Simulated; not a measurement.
**Structures of Rb$_{2}$Si: which is lowest?**

Plane-wave DFT with scalar-relativistic PAW potentials, cutoff 420 eV, Γ-centred meshes chosen by cell and gap, Gaussian smearing with energies taken to zero width. Every cell was relaxed (cell and atoms) in a run of its own, within the symmetry of its start. Functional: PBE.

Relaxed structures (starts from databases or built by putting these elements on another compound's sites):
A. Immm, 3 atoms in the computed cell, a = 3.767 Å, b = 6.581 Å, c = 10.042 Å; sites (symmetry × multiplicity) Rb mm2 × 4, Si mmm × 2; start: built
B. I4/mmm, 3 atoms in the computed cell, a = 4.169 Å, c = 16.759 Å; sites (symmetry × multiplicity) Rb 4mm × 4, Si 4/mmm × 2; start: built
C. P4_2/mnm, 6 atoms in the computed cell, a = 9.170 Å, c = 3.878 Å; sites (symmetry × multiplicity) Rb m.2m × 4, Si m.mm × 2; start: built

Problem. Rank them by energy. Could pressure change the order?

Solution.
| structure | group | E − E(lowest) (meV/atom) | V (Å³/atom) | gap on mesh (eV) |
| --- | --- | --- | --- | --- |
| B | I4/mmm | 0.0 | 48.54 | 0.00 |
| A | Immm | 61 | 41.49 | 0.00 |
| C | P4_2/mnm | 73 | 54.35 | 0.00 |

B is lowest, 61 meV/atom under A. A is denser by 7.06 Å³/atom, so pressure favours it: ΔE/ΔV, with ΔE in eV and 1 eV/Å³ = 160.2 GPa, gives about 1.4 GPa for equal enthalpy if both cells were rigid, a rough figure since the two compress differently. Other structures may lie lower than all of these, and vibrations aren't counted.

Cost: 3 timed runs behind this (PBE cell relaxation; inputs of 3 to 6 atoms) needed 70 s to 2.8 min of wall time each, on one thread of Intel Xeon Platinum 8488C (Sapphire Rapids). Launch command: `dft run input.yaml --threads 1 --pin off --max-ram 2560MiB --backend cpu --events-out ev --progress --plain --runs-dir out`. The hosts were shared, and the program was a development build.
